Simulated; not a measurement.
# Calculated 41K NMR of the central transition for K2PaF7

Cell: a COD entry, ions relaxed with PBE at fixed cell.

Space group C2/c (No. 15); a = 13.7600, b = 6.7420, c = 8.1450 Å, β = 125.17°.

```
site  Wyckoff  site symmetry       x       y       z
   K       8f              1  0.3254  0.0074  0.2551
  Pa       4e              2  0.5000  0.5244  0.2500
  F7       4e              2  0.5000  0.8522  0.2500
  F9       8f              1  0.5763  0.6363  0.5670
 F13       8f              1  0.3867  0.2761  0.0670
 F17       8f              1  0.8220  0.1161  0.1465
```

One atom of each set is listed; the run and its k-mesh use a cell of 20 atoms with edges of 7.66, 7.66, 8.14 Å.

All values are calculated (DFT, r2SCAN, plane waves and PAW, scalar-relativistic, 500 eV cutoff, Γ-centred 4×4×3 k-points, Fermi–Dirac smearing 0.02 eV), not measured.

41K has I = 3/2 and Q = 73.40 mb (Pyykkö 2018); at 11.7 T its Larmor frequency is ν₀ = 12.8 MHz. Only the quadrupole interaction is simulated: positions count from each site's isotropic chemical shift, and shift anisotropy, dipolar and J coupling are left out.

Question: What does the 41K spectrum (static powder) show for each site?

Answer: 

| site | first shell | C_Q (MHz) | η | P_Q (MHz) | δ_QIS (ppm) | breadth (kHz) |
| --- | --- | --- | --- | --- | --- | --- |
| K | 9 F at 2.64–3.00 Å; also 1 F at 3.43 Å | -2.57 | 0.87 | 2.87 | -1263 | 120 |

δ_QIS = −(ν_Q²/30ν₀²)[I(I+1) − 3/4](1 + η²/3) × 10⁶ ppm with ν_Q = 3|C_Q|/[2I(2I−1)]; it falls as 1/B₀² in ppm, and the breadth as 1/B₀ in kHz.

Hardware: 1 thread of Intel Xeon 6975P-C (Granite Rapids) (x86_64; 32 cores open to the job, memory cap 3.0 GiB, no GPU), a shared host with a load of 0.2 a core. Wall time 96 s, CPU time 95 s, peak memory 1.6 GiB.
